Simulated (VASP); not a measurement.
## A VASP 6.6.1 single-point calculation on BeTe

INCAR

```
LREAL = .FALSE.
LCHARG = .FALSE.
ISIF = 2
GGA = PE
LWAVE = .FALSE.
NBANDS = 11
PREC = Accurate
EDIFF = 1E-7
LASPH = .TRUE.
NELM = 120
IBRION = -1
NSW = 0
ISMEAR = -1
NELECT = 9
SIGMA = 0.02
ENCUT = 520
```

KPOINTS

```
KPOINTS created by Atomic Simulation Environment
0
Gamma
3 3 3
0 0 0
```

POSCAR

```
Be Te
 1.0000000000000000
     0.0761842629000000    2.9048078852999999    2.9048078852999999
     2.9048078852999999    0.0761842629000000    2.9048078852999999
     2.9048078852999999    2.9048078852999999    0.0761842629000000
 Be  Te
   1   1
Cartesian
  0.0059083265666127  0.0059083265666127  0.0059083265666127
  1.4655416818083875  1.4655416818083875  1.4655416818083873
```

The recommended PBE PAW datasets give the neutral cell 8 valence electrons.

Command

```
mpirun -np 1 vasp_std
```

OSZICAR

```
N       E                     dE             d eps       ncg     rms          rms(c)
DAV:   1     0.287211334019E+02    0.28721E+02   -0.33910E+03   132   0.604E+02
DAV:   2     0.821276754158E+00   -0.27900E+02   -0.26001E+02   171   0.104E+02
DAV:   3    -0.501331834377E+00   -0.13226E+01   -0.13157E+01   184   0.231E+01
DAV:   4    -0.516418985682E+00   -0.15087E-01   -0.15084E-01   150   0.263E+00
DAV:   5    -0.516771670326E+00   -0.35268E-03   -0.35267E-03   170   0.415E-01    0.114E+01
DAV:   6    -0.373685412993E+00    0.14309E+00   -0.47673E-01   144   0.333E+00    0.373E+00
DAV:   7    -0.337835451277E+00    0.35850E-01   -0.87319E-02   174   0.140E+00    0.131E+00
DAV:   8    -0.335499016246E+00    0.23364E-02   -0.81397E-03   156   0.489E-01    0.249E-01
DAV:   9    -0.335397492179E+00    0.10152E-03   -0.11160E-03   150   0.182E-01    0.114E-01
DAV:  10    -0.335445844248E+00   -0.48352E-04   -0.78589E-05   161   0.619E-02    0.254E-02
DAV:  11    -0.335439411757E+00    0.64325E-05   -0.70780E-06   153   0.135E-02    0.815E-03
DAV:  12    -0.335438954845E+00    0.45691E-06   -0.10038E-06   156   0.636E-03    0.352E-03
DAV:  13    -0.335439114080E+00   -0.15923E-06   -0.41946E-07   153   0.320E-03    0.890E-04
DAV:  14    -0.335439124658E+00   -0.10579E-07   -0.15948E-08    81   0.757E-04
   1 F= -.33543912E+00 E0= -.33219984E+00  d E =-.647856E-02
```

Standard output (part)

```
POSCAR found type information on POSCAR BeTe
 POSCAR found :  2 types and       2 ions
 LDA part: xc-table for (Slater+PW92), standard interpolation
 POSCAR, INCAR and KPOINTS ok, starting setup
 WAVECAR not read
 entering main loop
 the old and the new charge density differ
    0.114E+01
```

From OUTCAR

```
k-points           NKPTS =      6   k-points in BZ     NKDIM =      6   number of bands    NBANDS=     11

   NELECT =       9.0000    total number of electrons

   dimension x,y,z NGX =    32 NGY =   32 NGZ =   32
   dimension x,y,z NGXF=    64 NGYF=   64 NGZF=   64

  energy-cutoff  :      520.00
  volume of cell :       47.09
      direct lattice vectors                 reciprocal lattice vectors
     0.076184263  2.904807885  2.904807885    -0.179052408  0.174476422  0.174476422
     2.904807885  0.076184263  2.904807885     0.174476422 -0.179052408  0.174476422
     2.904807885  2.904807885  0.076184263     0.174476422  0.174476422 -0.179052408

 k-points in reciprocal lattice and weights: KPOINTS created by Atomic Simulation Env
   0.00000000  0.00000000  0.00000000       0.037
   0.33333333  0.00000000 -0.00000000       0.222
   0.33333333  0.33333333  0.00000000       0.222
  -0.33333333  0.33333333  0.00000000       0.222
   0.33333333  0.33333333  0.33333333       0.074
  -0.33333333  0.33333333  0.33333333       0.222

 E-fermi :   7.0918

 k-point     1 :       0.0000    0.0000    0.0000
  band No.  band energies     occupation
      1      -7.7887      2.00000
      2       4.1607      2.00000
      3       4.2873      2.00000
      4       4.2873      2.00000
      5       7.2958      0.00007
      6       7.8286      0.00000
      7       8.0115      0.00000
      8       8.0115      0.00000
      9      12.0909      0.00000
     10      14.2816      0.00000
     11      14.2816      0.00000

 k-point     2 :       0.3333    0.0000   -0.0000
  band No.  band energies     occupation
      1      -6.9090      2.00000
      2      -0.0653      2.00000
      3       3.3437      2.00000
      4       3.3572      2.00000
      5       7.1155      0.46860
      6       8.5965      0.00000
      7       8.9455      0.00000
      8      11.5540      0.00000
      9      12.8461      0.00000
     10      13.5103      0.00000
     11      13.7812      0.00000

 k-point     3 :       0.3333    0.3333    0.0000
  band No.  band energies     occupation
      1      -6.6467      2.00000
      2       0.3702      2.00000
      3       2.0804      2.00000
      4       2.2715      2.00000
      5       6.3696      2.00000
      6       7.5143      0.00000
      7      11.7975      0.00000
      8      11.8342      0.00000
      9      13.7782      0.00000
     10      15.6411      0.00000
     11      15.9646      0.00000

 k-point     4 :      -0.3333    0.3333    0.0000
  band No.  band energies     occupation
      1      -6.1464      2.00000
      2      -0.2687      2.00000
      3       0.4216      2.00000
      4       2.3733      2.00000
      5       7.0020      1.97782
      6      10.8421      0.00000
      7      11.1214      0.00000
      8      11.5126      0.00000
      9      11.8532      0.00000
     10      13.4710      0.00000
     11      17.1708      0.00000

 k-point     5 :       0.3333    0.3333    0.3333
  band No.  band energies     occupation
      1      -7.0345      2.00000
      2      -0.0535      2.00000
      3       3.5433      2.00000
      4       3.5433      2.00000
      5       7.4066      0.00000
      6       8.8417      0.00000
      7       8.8417      0.00000
      8      11.6537      0.00000
      9      13.0709      0.00000
     10      13.6717      0.00000
     11      13.6717      0.00000

 ...

  Total        9.4921667      9.4921667      9.4921667      0.3751043      0.3751043      0.3751043
  in kB      322.9387108    322.9387108    322.9387108     12.7616492     12.7616492     12.7616492
  external PRESSURE =     322.9387108 kB  Pullay stress =       0.0000000 kB

 POSITION                                       TOTAL-FORCE (eV/Angst)
 -----------------------------------------------------------------------------------
      0.00591      0.00591      0.00591         0.296290      0.296290      0.296290
      1.46554      1.46554      1.46554        -0.296290     -0.296290     -0.296290
 -----------------------------------------------------------------------------------
    total drift:                                0.000018      0.000018      0.000018

  FREE ENERGIE OF THE ION-ELECTRON SYSTEM (eV)
  ---------------------------------------------------
  free  energy   TOTEN  =        -0.3354391247 eV

  energy  without entropy=       -0.3289605639  energy(sigma->0) =       -0.33219984
```

It converged. Results: pressure 32.3 GPa; largest force 0.51 eV/Å.

The cell is charged and sits in a uniform background.

On sound settings PBE gives a gap of 1.97 eV on its mesh and a pressure of -1.7 GPa for the intended cell.

The run took about 5.9 s on one core of a shared host (Intel Xeon Platinum 8488C) and held 0.17 GiB at most.
